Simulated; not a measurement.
# YbO (rocksalt): how the settings move a single-point run

Aim: see which settings change the result for YbO (rocksalt), by how much, and at what cost.

Program: an electronic-structure code. Level of theory: reference: DFT r2SCAN, scalar-relativistic, plane waves, PAW. These are calculated values, not measurements.

3 further runs of the same task are left out: 1 that didn't finish, 2 set aside as unsound or not needed.

## Step 1: Starting point

The structure is cubic, space group Fm-3m (No. 225). Conventional cell: a = 4.771 Å, b = 4.771 Å, c = 4.771 Å, α = 90.00°, β = 90.00°, γ = 90.00°. Yb (site symmetry m-3m) is surrounded by 6 O at 2.39 Å. O (site symmetry m-3m) is surrounded by 6 Yb at 2.39 Å.

Coordinates:

```
Yb O
1.0
     0.00000    2.38536    2.38536
     2.38536    0.00000    2.38536
     2.38536    2.38536    0.00000
Yb O
1 1
Direct
  0.50000 0.50000 0.50000
  0.00000 0.00000 0.00000
```

## Step 2: The reference run

The input, input.yaml:

```yaml
crystal:
  lattice:
    - [0.0, 2.3853565746, 2.3853565746]
    - [2.3853565746, 0.0, 2.3853565746]
    - [2.3853565746, 2.3853565746, 0.0]
  atoms:
    - { symbol: Yb, position: [0.5, 0.5, 0.5] }
    - { symbol: O, position: [0.0, 0.0, 0.0] }
basis:
  ecutwfc: 500
  ecutrho_ratio: 4
kpoints:
  mp_grid: { grid: [12, 12, 12] }
hamiltonian:
  xc: r2scan
scf:
  occupations: { method: gaussian, width: 0.05 }
output:
  forces: true
  stress: true
  eigenvalues: true
```

On the command line:

```sh
$ dft run input.yaml --threads 2 --pin off --max-ram 2662MiB --backend cpu --events-out ev --progress --plain --runs-dir out
```

The main lines of its log:

```text
[...]
Basis set: ecut = 500 eV, 701 PW (Γ), exchange–correlation on 100×100×100 points (64 copies of the dense FFT grid, shifted against one another)
[...]
k-points: 72 of 1728
[...]
SCF iter   1: F=—  HF=-14378.196610 eV  |F-HF|=—  |Δ(HF+E_count)|=         —  Δρ=4.54e-2  dr2=4.36e-1  dr2_τ=5.48e-2  ethr=1.77e-3  ⟨swp⟩=5.4  Hψ=7862  notcnv=0
preconditioner: auto → Kerker (q_TF=auto, 2.774 Å⁻¹)  [metal: Δε(μ)=0.040 eV  Ē_g=13.249 eV  σ=0.050 eV  W_gap=0.42  n_scr=14 (ndim 8)  ℏωp=37.7 eV  f_vac=0.000  D(μ)=0.30/eV (n_scr^D=0)]
SCF iter   2: F=—  HF=-14378.732263 eV  |F-HF|=—  |Δ(HF+E_count)|=   5.36e-1  Δρ=1.27e-1  dr2=3.20e0  dr2_τ=2.43e-2  ethr=1.45e-3  ⟨swp⟩=4.4  Hψ=4298  notcnv=0  defer=6  recentre
[...]
SCF iter  10: F=—  HF=-14378.171048 eV  |F-HF|=—  |Δ(HF+E_count)|=   1.71e-7  Δρ=5.39e-5  dr2=6.29e-7  dr2_τ=1.36e-8  ethr=2.09e-9  ⟨swp⟩=2.5  Hψ=2249  notcnv=0
SCF iter  11: F=-14378.171047 eV  HF=-14378.171047 eV  |F-HF|=9.31e-10  |Δ(HF+E_count)|=   8.17e-8  Δρ=3.12e-6  dr2=7.70e-10  dr2_τ=2.32e-10  ethr=3.33e-10  ⟨swp⟩=4.5  Hψ=6952  notcnv=0
[...]
SCF converged after 11 iterations
Free energy (F): -14378.171047 eV
[...]
E sigma→0 (E₀):  -14378.170523 eV
[...]
Fermi energy:    17.839063 eV
[...]
  P = ⅓ Tr σ = 0.0107 GPa (0.107 kbar)
[...]
```

It took 4.7 s on 2 threads of Arm Neoverse V1, shared host; peak memory 0.41 GiB.

## Step 3: Variant: mp_grid.grid [10, 10, 10], accuracy medium

Changes to input.yaml since step 2:

```diff
@@ -12,3 +12,3 @@
 kpoints:
-  mp_grid: { grid: [12, 12, 12] }
+  mp_grid: { grid: [10, 10, 10] }
 hamiltonian:
@@ -20,2 +20,2 @@
   stress: true
-  eigenvalues: true
+accuracy: medium
```

On the command line:

```sh
$ dft run input.yaml --threads 2 --pin off --max-ram 2662MiB --backend cpu --events-out ev --progress --plain --runs-dir out
```

Standard output:

```text
Warning: RAYON_NUM_THREADS=2 ignored (pool sized by the plan → 2); use --threads N
Engine: dft, aarch64-unknown-linux-gnu
Pseudopotentials: kind: paw
Pseudopotential: Yb, paw, valence charge 24, recommended cutoff 500 eV (meta_gga), Yb.paw
Pseudopotential: O, paw, valence charge 6, recommended cutoff 500 eV (meta_gga), O.paw
Functional definition: r2SCAN
  parameter k0 = 0.174
  parameter k1 = 0.065
  parameter a1 = 4.9479
  exchange = r2scan_x(k0 = k0, k1 = k1, a1 = a1)
  correlation = r2scan_c
Crystal: 2 atoms, lattice volume = 27.145 Å³
Basis set: ecut = 500 eV, 701 PW (Γ), exchange–correlation on 100×100×100 points (64 copies of the dense FFT grid, shifted against one another)
Bands: 19, of which v1, the nominal top of the filled ones, is band 15 counted from 1 (14 counted from 0)
Symmetry: 48 space group operations
Space group: Fm-3m (ITA 225), of the structure as read, at distance tolerance 3.0e-5 Å
k-points: 47 of 1000
Non-local potential: Yb, projectors of the file, l = 0: 3, l = 1: 2, l = 2: 2, l = 3: 3
Non-local potential: O, projectors of the file, l = 0: 2, l = 1: 2, l = 2: 1
PAW form: soft (Blöchl's): semilocal exchange-correlation on the pseudo side does not see the compensation charge
PAW frozen core: Yb, regenerated for the run's functional (the file was generated under x = pbe(κ = 0.804, μ = 0.2195149727645171), c = pbe(β = 0.06672455060314922))
PAW frozen core: O, regenerated for the run's functional (the file was generated under x = pbe(κ = 0.804, μ = 0.2195149727645171), c = pbe(β = 0.06672455060314922))
PAW one-centre angular grid: Yb, 2702 points (default); XC on 160 Gauss nodes
PAW one-centre angular grid: O, 302 points (default); XC on 160 Gauss nodes
Initial density: superposition of atomic densities (neutral atoms: chi_scale 0, normalization atom), corrected by the library's trained network
Initial wavefunctions: pseudopotential atomic-orbital guess
Functional: x = r2scan, c = r2scan; τ floored in thin density (d = 2e-4 eV/Å³)
SCF iter   1: F=—  HF=-14378.196812 eV  |F-HF|=—  |Δ(HF+E_count)|=         —  Δρ=4.54e-2  dr2=4.37e-1  dr2_τ=5.48e-2  ethr=1.77e-3  ⟨swp⟩=5.6  Hψ=5128  notcnv=0
preconditioner: auto → none  [insulator: Δε(μ)=0.125 eV  Ē_g=13.250 eV  σ=0.050 eV  W_gap=0.60  n_scr=14 (ndim 8)  ℏωp=37.7 eV  f_vac=0.000  D(μ)=0.28/eV (n_scr^D=0)  ε∞_Penn≈9.1]
SCF iter   2: F=—  HF=-14379.407007 eV  |F-HF|=—  |Δ(HF+E_count)|=    1.21e0  Δρ=2.25e-1  dr2=1.06e1  dr2_τ=3.88e-2  ethr=1.46e-3  ⟨swp⟩=4.5  Hψ=2746  notcnv=0  defer=6  recentre
SCF iter   3: F=—  HF=-14378.193211 eV  |F-HF|=—  |Δ(HF+E_count)|=    1.21e0  Δρ=2.22e-2  dr2=1.07e-1  dr2_τ=8.14e-4  ethr=1.46e-3  ⟨swp⟩=4.1  Hψ=2865  notcnv=0
SCF iter   4: F=—  HF=-14378.171351 eV  |F-HF|=—  |Δ(HF+E_count)|=   2.19e-2  Δρ=4.66e-3  dr2=3.95e-3  dr2_τ=2.34e-4  ethr=3.55e-4  ⟨swp⟩=3.1  Hψ=1935  notcnv=0
SCF iter   5: F=—  HF=-14378.172260 eV  |F-HF|=—  |Δ(HF+E_count)|=   9.08e-4  Δρ=4.22e-3  dr2=4.17e-3  dr2_τ=2.22e-4  ethr=1.32e-5  ⟨swp⟩=2.2  Hψ=1897  notcnv=0
SCF iter   6: F=—  HF=-14378.171452 eV  |F-HF|=—  |Δ(HF+E_count)|=   8.07e-4  Δρ=8.86e-4  dr2=2.24e-4  dr2_τ=2.56e-5  ethr=1.32e-5  ⟨swp⟩=2.7  Hψ=1498  notcnv=0
SCF iter   7: F=—  HF=-14378.171440 eV  |F-HF|=—  |Δ(HF+E_count)|=   1.21e-5  Δρ=9.13e-4  dr2=1.84e-4  dr2_τ=1.18e-6  ethr=7.48e-7  ⟨swp⟩=2.0  Hψ=1579  notcnv=0
SCF iter   8: F=—  HF=-14378.171419 eV  |F-HF|=—  |Δ(HF+E_count)|=   2.14e-5  Δρ=4.24e-4  dr2=3.95e-5  dr2_τ=2.03e-7  ethr=6.15e-7  ⟨swp⟩=1.0  Hψ=893  notcnv=0
SCF iter   9: F=—  HF=-14378.171414 eV  |F-HF|=—  |Δ(HF+E_count)|=   4.77e-6  Δρ=1.97e-4  dr2=8.36e-6  dr2_τ=2.48e-8  ethr=1.32e-7  ⟨swp⟩=1.0  Hψ=905  notcnv=0
SCF iter  10: F=—  HF=-14378.171413 eV  |F-HF|=—  |Δ(HF+E_count)|=   1.10e-6  Δρ=2.19e-5  dr2=9.90e-8  dr2_τ=1.42e-9  ethr=3.33e-10  ⟨swp⟩=5.0  Hψ=5241  notcnv=0
SCF iter  11: F=-14378.171413 eV  HF=-14378.171413 eV  |F-HF|=1.08e-9  |Δ(HF+E_count)|=   3.14e-8  Δρ=3.51e-6  dr2=2.25e-9  dr2_τ=2.35e-10  ethr=3.30e-10  ⟨swp⟩=5.0  Hψ=3571  notcnv=0
SCF 1 converged in 11 iterations: F = -14378.171413 eV  dr2 = 2.25e-9
SCF converged after 11 iterations
Free energy (F): -14378.171413 eV
Harris-Foulkes:  -14378.171413 eV  (|F-HF|=1.08e-9)
Internal energy: -14378.170493 eV  (E = F + TS)
E sigma→0 (E₀):  -14378.170953 eV
Entropy (-TS):   -0.000920 eV (-0.460 meV/atom)
Fermi energy:    17.835560 eV
--- Per-component energies (eV) ---
  E_band       = 196.461233
  E_kinetic    = 539.633206
  E_local      = -5379.277747  (includes V_loc(G=0)·N_el)
  E_nonlocal   = 587.626718
  E_hartree    = 2340.781816
  E_xc         = -238.337501
  E_vxc        = -340.532244  (∫ρ·V_xc dr)
  E_paw        = -7521.135206  (= ΣΔE_a)
  E_vpaw       = 86.432360  (= ΣTr[D̂ρ^β])
  E_aug_tail   = 0.000963  (compensation charges beyond the density's cutoff)
  E_vtau       = 21.018839  (kinetic-family band-sum trace: ∫τ·v_τ [+ j·A + Jᵃ·Aᵃ] dr)
  E_ewald      = -4708.280007
  E_core_change = 0.817265  (= ΣΔE_core)
  E_smearing   = -0.000920  (= −TS)
  E_closure    = -0.000000  (closes the sum)
  Σ components = -14378.171413   (vs F -14378.171413, Δ=0.00e0)
--- Forces (eV/Å), atoms counted from 1 ---
  atom   1  Yb     0.00000000     0.00000000     0.00000000
  atom   2  O     -0.00000000     0.00000000    -0.00000000
  max |Σ_I F_I| component: 5.59e-29 eV/Å
--- Stress (GPa, compression-positive) ---
       -0.002664       0.000000      -0.000000
        0.000000      -0.002664       0.000000
        0.000000      -0.000000      -0.002664
  P = ⅓ Tr σ = -0.0027 GPa (-0.027 kbar)
```

Run time: 3.5 s. Hardware: 2 threads of Arm Neoverse V1, shared host; peak memory 0.38 GiB.

Changing the k-point mesh and accuracy level leaves the energy as it was (-0.2 meV/atom).

## Step 4: Variant: ecutrho_ratio 9, chi_scale 0.0

Changes to input.yaml since step 2:

```diff
@@ -10,3 +10,3 @@
   ecutwfc: 500
-  ecutrho_ratio: 4
+  ecutrho_ratio: 9
 kpoints:
@@ -17,2 +17,3 @@
   occupations: { method: gaussian, width: 0.05 }
+  initial_density: { chi_scale: 0.0 }
 output:
@@ -20,2 +21 @@
   stress: true
-  eigenvalues: true
```

On the command line:

```sh
$ dft run input.yaml --threads 2 --pin off --max-ram 2662MiB --backend cpu --events-out ev --progress --plain --runs-dir out
```

Standard output:

```text
Warning: RAYON_NUM_THREADS=2 ignored (pool sized by the plan → 2); use --threads N
[... 10 set-up lines as earlier in the session ...]
Crystal: 2 atoms, lattice volume = 27.145 Å³
Basis set: ecut = 500 eV, 701 PW (Γ), exchange–correlation on 160×160×160 points (64 copies of the dense FFT grid, shifted against one another)
Bands: 19, of which v1, the nominal top of the filled ones, is band 15 counted from 1 (14 counted from 0)
[... 2 set-up lines as earlier in the session ...]
k-points: 72 of 1728
[... 7 set-up lines as earlier in the session ...]
Initial density: superposition of atomic densities (chi_scale 0, normalization cell)
[... 2 set-up lines as earlier in the session ...]
SCF iter   1: F=—  HF=-14379.306744 eV  |F-HF|=—  |Δ(HF+E_count)|=         —  Δρ=1.30e-1  dr2=5.38e0  dr2_τ=4.30e-1  ethr=3.10e-3  ⟨swp⟩=5.4  Hψ=7925  notcnv=0
preconditioner: auto → Kerker (q_TF=auto, 2.774 Å⁻¹)  [metal: Δε(μ)=0.040 eV  Ē_g=13.141 eV  σ=0.050 eV  W_gap=0.43  n_scr=14 (ndim 8)  ℏωp=37.7 eV  f_vac=0.000  D(μ)=2.32/eV (n_scr^D=26)]
SCF iter   2: F=—  HF=-14378.176938 eV  |F-HF|=—  |Δ(HF+E_count)|=    1.13e0  Δρ=4.77e-2  dr2=6.45e-1  dr2_τ=1.00e-1  ethr=3.10e-3  ⟨swp⟩=3.2  Hψ=3282  notcnv=0
SCF iter   3: F=—  HF=-14378.355251 eV  |F-HF|=—  |Δ(HF+E_count)|=   1.78e-1  Δρ=7.49e-2  dr2=1.21e0  dr2_τ=1.61e-2  ethr=2.15e-3  ⟨swp⟩=3.7  Hψ=3847  notcnv=0  defer=2  recentre
SCF iter   4: F=—  HF=-14378.191140 eV  |F-HF|=—  |Δ(HF+E_count)|=   1.64e-1  Δρ=4.21e-2  dr2=3.14e-1  dr2_τ=9.34e-3  ethr=2.15e-3  ⟨swp⟩=3.5  Hψ=3209  notcnv=0
SCF iter   5: F=—  HF=-14378.171797 eV  |F-HF|=—  |Δ(HF+E_count)|=   1.93e-2  Δρ=1.75e-2  dr2=6.26e-2  dr2_τ=8.40e-4  ethr=1.05e-3  ⟨swp⟩=3.0  Hψ=2906  notcnv=0
SCF iter   6: F=—  HF=-14378.169093 eV  |F-HF|=—  |Δ(HF+E_count)|=   2.70e-3  Δρ=8.21e-3  dr2=8.48e-3  dr2_τ=1.12e-3  ethr=2.09e-4  ⟨swp⟩=3.0  Hψ=2624  notcnv=0
SCF iter   7: F=—  HF=-14378.170404 eV  |F-HF|=—  |Δ(HF+E_count)|=   1.31e-3  Δρ=2.06e-3  dr2=5.00e-4  dr2_τ=3.88e-5  ethr=2.83e-5  ⟨swp⟩=2.2  Hψ=2738  notcnv=0
SCF iter   8: F=—  HF=-14378.171016 eV  |F-HF|=—  |Δ(HF+E_count)|=   6.12e-4  Δρ=3.95e-4  dr2=3.21e-5  dr2_τ=1.29e-5  ethr=1.67e-6  ⟨swp⟩=2.8  Hψ=2523  notcnv=0
SCF iter   9: F=—  HF=-14378.171047 eV  |F-HF|=—  |Δ(HF+E_count)|=   3.15e-5  Δρ=1.04e-4  dr2=1.63e-6  dr2_τ=2.63e-7  ethr=1.07e-7  ⟨swp⟩=2.3  Hψ=2242  notcnv=0
SCF iter  10: F=—  HF=-14378.171051 eV  |F-HF|=—  |Δ(HF+E_count)|=   3.23e-6  Δρ=4.70e-5  dr2=5.21e-7  dr2_τ=4.35e-9  ethr=5.42e-9  ⟨swp⟩=2.0  Hψ=2451  notcnv=0
SCF iter  11: F=-14378.171051 eV  HF=-14378.171051 eV  |F-HF|=4.98e-10  |Δ(HF+E_count)|=   3.31e-9  Δρ=3.42e-6  dr2=2.29e-9  dr2_τ=1.09e-9  ethr=3.33e-10  ⟨swp⟩=4.1  Hψ=6905  notcnv=0
SCF 1 converged in 11 iterations: F = -14378.171051 eV  dr2 = 2.29e-9
SCF converged after 11 iterations
Free energy (F): -14378.171051 eV
Harris-Foulkes:  -14378.171051 eV  (|F-HF|=4.98e-10)
Internal energy: -14378.170001 eV  (E = F + TS)
E sigma→0 (E₀):  -14378.170526 eV
Entropy (-TS):   -0.001049 eV (-0.525 meV/atom)
Fermi energy:    17.839021 eV
--- Per-component energies (eV) ---
  E_band       = 196.462472
  E_kinetic    = 539.632937
  E_local      = -5379.278812  (includes V_loc(G=0)·N_el)
  E_nonlocal   = 587.628110
  E_hartree    = 2340.783299
  E_xc         = -238.337478
  E_vxc        = -340.532091  (∫ρ·V_xc dr)
  E_paw        = -7521.135329  (= ΣΔE_a)
  E_vpaw       = 86.430333  (= ΣTr[D̂ρ^β])
  E_aug_tail   = 0.000014  (compensation charges beyond the density's cutoff)
  E_vtau       = 21.018770  (kinetic-family band-sum trace: ∫τ·v_τ [+ j·A + Jᵃ·Aᵃ] dr)
  E_ewald      = -4708.280007
  E_core_change = 0.817265  (= ΣΔE_core)
  E_smearing   = -0.001049  (= −TS)
  E_closure    = -0.000000  (closes the sum)
  Σ components = -14378.171051   (vs F -14378.171051, Δ=0.00e0)
--- Forces (eV/Å), atoms counted from 1 ---
  atom   1  Yb     0.00000000    -0.00000000    -0.00000000
  atom   2  O     -0.00000000     0.00000000    -0.00000000
  max |Σ_I F_I| component: 9.30e-29 eV/Å
--- Stress (GPa, compression-positive) ---
        0.011333      -0.000000       0.000000
       -0.000000       0.011333      -0.000000
        0.000000      -0.000000       0.011333
  P = ⅓ Tr σ = 0.0113 GPa (0.113 kbar)
```

Run time: 5.6 s. Hardware: 2 threads of Arm Neoverse V1, shared host; peak memory 0.61 GiB.

Changing the numerical grids and start leaves the energy as it was (0.0 meV/atom).

## Step 5: Variant: mp_grid.grid [18, 18, 18], occupations.method tetrahedron, width left out

Changes to input.yaml since step 2:

```diff
@@ -12,3 +12,3 @@
 kpoints:
-  mp_grid: { grid: [12, 12, 12] }
+  mp_grid: { grid: [18, 18, 18] }
 hamiltonian:
@@ -16,3 +16,3 @@
 scf:
-  occupations: { method: gaussian, width: 0.05 }
+  occupations: { method: tetrahedron }
 output:
@@ -20,2 +20,5 @@
   stress: true
-  eigenvalues: true
+  write_density: true
+  write_potential: true
+  elf: true
+  volumetric_format: npy
```

On the command line:

```sh
$ dft run input.yaml --threads 2 --pin off --max-ram 2662MiB --backend cpu --events-out ev --progress --plain --runs-dir out
```

Standard output:

```text
Warning: output.forces, output.stress, relax.cell or npt_langevin: where a Kohn–Sham band that disperses or a degenerate level is filled in part under the method tetrahedron, the forces or the stress that this run publishes need not agree with its energy (scf.occupations.method in the input reference, under Limitations); prefer a smearing scheme for the forces or the stress
Warning: RAYON_NUM_THREADS=2 ignored (pool sized by the plan → 2); use --threads N
[... 10 set-up lines as earlier in the session ...]
Crystal: 2 atoms, lattice volume = 27.145 Å³
Basis set: ecut = 500 eV, 701 PW (Γ), exchange–correlation on 100×100×100 points (64 copies of the dense FFT grid, shifted against one another)
Bands: 19, of which v1, the nominal top of the filled ones, is band 15 counted from 1 (14 counted from 0)
[... 2 set-up lines as earlier in the session ...]
k-points: 195 of 5832
[... 7 set-up lines as earlier in the session ...]
Initial density: superposition of atomic densities (chi_scale 0.1, normalization cell)
[... 2 set-up lines as earlier in the session ...]
SCF iter   1: F=—  HF=-14379.305300 eV  |F-HF|=—  |Δ(HF+E_count)|=         —  Δρ=1.30e-1  dr2=5.39e0  dr2_τ=4.31e-1  ethr=3.10e-3  ⟨swp⟩=5.4  Hψ=21578  notcnv=0
preconditioner: auto → Kerker (q_TF=auto, 2.774 Å⁻¹)  [metal: no gap  n_scr=14 (ndim 8)  ℏωp=37.7 eV  f_vac=0.000]
SCF iter   2: F=—  HF=-14378.177828 eV  |F-HF|=—  |Δ(HF+E_count)|=    1.13e0  Δρ=4.81e-2  dr2=6.50e-1  dr2_τ=1.00e-1  ethr=3.10e-3  ⟨swp⟩=3.2  Hψ=8907  notcnv=0
SCF iter   3: F=—  HF=-14378.378653 eV  |F-HF|=—  |Δ(HF+E_count)|=   2.01e-1  Δρ=7.99e-2  dr2=1.37e0  dr2_τ=1.71e-2  ethr=2.17e-3  ⟨swp⟩=3.7  Hψ=10489  notcnv=0  defer=2  recentre
SCF iter   4: F=—  HF=-14378.187347 eV  |F-HF|=—  |Δ(HF+E_count)|=   1.91e-1  Δρ=4.17e-2  dr2=3.06e-1  dr2_τ=9.63e-3  ethr=2.17e-3  ⟨swp⟩=3.5  Hψ=8714  notcnv=0  defer=2
SCF iter   5: F=—  HF=-14378.171027 eV  |F-HF|=—  |Δ(HF+E_count)|=   1.63e-2  Δρ=1.74e-2  dr2=6.20e-2  dr2_τ=8.56e-4  ethr=1.02e-3  ⟨swp⟩=3.0  Hψ=7861  notcnv=0
SCF iter   6: F=—  HF=-14378.168651 eV  |F-HF|=—  |Δ(HF+E_count)|=   2.38e-3  Δρ=7.07e-3  dr2=5.97e-3  dr2_τ=1.04e-3  ethr=2.07e-4  ⟨swp⟩=3.0  Hψ=7036  notcnv=0
SCF iter   7: F=—  HF=-14378.169800 eV  |F-HF|=—  |Δ(HF+E_count)|=   1.15e-3  Δρ=1.75e-3  dr2=4.52e-4  dr2_τ=3.20e-5  ethr=1.99e-5  ⟨swp⟩=2.9  Hψ=8822  notcnv=0
SCF iter   8: F=—  HF=-14378.170413 eV  |F-HF|=—  |Δ(HF+E_count)|=   6.13e-4  Δρ=4.58e-4  dr2=5.05e-5  dr2_τ=1.13e-5  ethr=1.51e-6  ⟨swp⟩=3.2  Hψ=9103  notcnv=0
SCF iter   9: F=—  HF=-14378.170435 eV  |F-HF|=—  |Δ(HF+E_count)|=   2.21e-5  Δρ=9.29e-5  dr2=1.71e-6  dr2_τ=4.29e-7  ethr=1.68e-7  ⟨swp⟩=3.3  Hψ=7290  notcnv=0
SCF iter  10: F=—  HF=-14378.170437 eV  |F-HF|=—  |Δ(HF+E_count)|=   1.83e-6  Δρ=5.24e-5  dr2=6.65e-7  dr2_τ=3.79e-9  ethr=5.70e-9  ⟨swp⟩=3.8  Hψ=8424  notcnv=0
SCF iter  11: F=-14378.170437 eV  HF=-14378.170437 eV  |F-HF|=6.02e-10  |Δ(HF+E_count)|=   1.83e-7  Δρ=5.64e-6  dr2=4.69e-9  dr2_τ=1.17e-9  ethr=3.33e-10  ⟨swp⟩=8.8  Hψ=31743  notcnv=0
SCF 1 converged in 11 iterations: F = -14378.170437 eV  dr2 = 4.69e-9
SCF converged after 11 iterations
Stability not checked: this state was not tested for a lower state beside it, because cold or Methfessel-Paxton smearing, or corrected tetrahedra, fill the levels in a way that the test cannot read (fill_not_monotonic; see scf.lower_state_search)
Free energy (F): -14378.170437 eV
Harris-Foulkes:  -14378.170437 eV  (|F-HF|=6.02e-10)
Internal energy: -14378.170428 eV  (E = F + TS)
E sigma→0 (E₀):  -14378.170437 eV
Entropy (-TS):   -0.000009 eV (-0.005 meV/atom)
Fermi energy:    17.821721 eV
--- Per-component energies (eV) ---
  E_band       = 196.474035
  E_kinetic    = 539.630753
  E_local      = -5379.296975  (includes V_loc(G=0)·N_el)
  E_nonlocal   = 587.637597
  E_hartree    = 2340.798315
  E_xc         = -238.336506
  E_vxc        = -340.530850  (∫ρ·V_xc dr)
  E_paw        = -7521.141833  (= ΣΔE_a)
  E_vpaw       = 86.415612  (= ΣTr[D̂ρ^β])
  E_aug_tail   = 0.000963  (compensation charges beyond the density's cutoff)
  E_vtau       = 21.018731  (kinetic-family band-sum trace: ∫τ·v_τ [+ j·A + Jᵃ·Aᵃ] dr)
  E_ewald      = -4708.280007
  E_core_change = 0.817265  (= ΣΔE_core)
  E_smearing   = -0.000009  (= −TS)
  E_closure    = -0.000000  (closes the sum)
  Σ components = -14378.170437   (vs F -14378.170437, Δ=0.00e0)
--- Forces (eV/Å), atoms counted from 1 ---
  atom   1  Yb     0.00000000    -0.00000000     0.00000000
  atom   2  O     -0.00000000     0.00000000     0.00000000
  max |Σ_I F_I| component: 7.03e-29 eV/Å
--- Stress (GPa, compression-positive) ---
        0.014144       0.000000       0.000000
       -0.000000       0.014144       0.000000
       -0.000000       0.000000       0.014144
  P = ⅓ Tr σ = 0.0141 GPa (0.141 kbar)
--- Band table (eV; the first three rows and the last of 195) ---
  k-point 0: bands = ["-35.3179", "-6.7847", "-6.7847", "-6.7847", "-3.5990", "12.8223", "12.8223", "12.8223", "17.2847", "17.5871", "17.5871", "17.5871", "17.8512", "17.8512", "17.8512", "17.9332", "20.5112", "20.5112", "20.5112"]
  k-point 1: bands = ["-35.3158", "-6.8517", "-6.7871", "-6.7871", "-3.5293", "12.6953", "12.7795", "12.7795", "17.2832", "17.5778", "17.5778", "17.5874", "17.8049", "17.8342", "17.8342", "18.1437", "20.4985", "20.5955", "20.5955"]
  k-point 2: bands = ["-35.3099", "-7.0306", "-6.7940", "-6.7940", "-3.3427", "12.3618", "12.6590", "12.6590", "17.2799", "17.5526", "17.5526", "17.5880", "17.7533", "17.7905", "17.7905", "18.6459", "20.4782", "20.8400", "20.8400"]
  k-point 194: bands = ["-35.2274", "-7.4361", "-7.3818", "-7.3439", "-2.8026", "11.5126", "12.2358", "12.2995", "17.3674", "17.3907", "17.4739", "17.4796", "17.5489", "17.5695", "17.5875", "20.0407", "21.2147", "24.0995", "26.5141"]
```

Wall time 13 s (2 threads of Arm Neoverse V1, shared host); peak memory 0.45 GiB.

Changing the k-point mesh and smearing hardly moves the energy: 0.0 meV/atom.

[end of part 1 of 2]
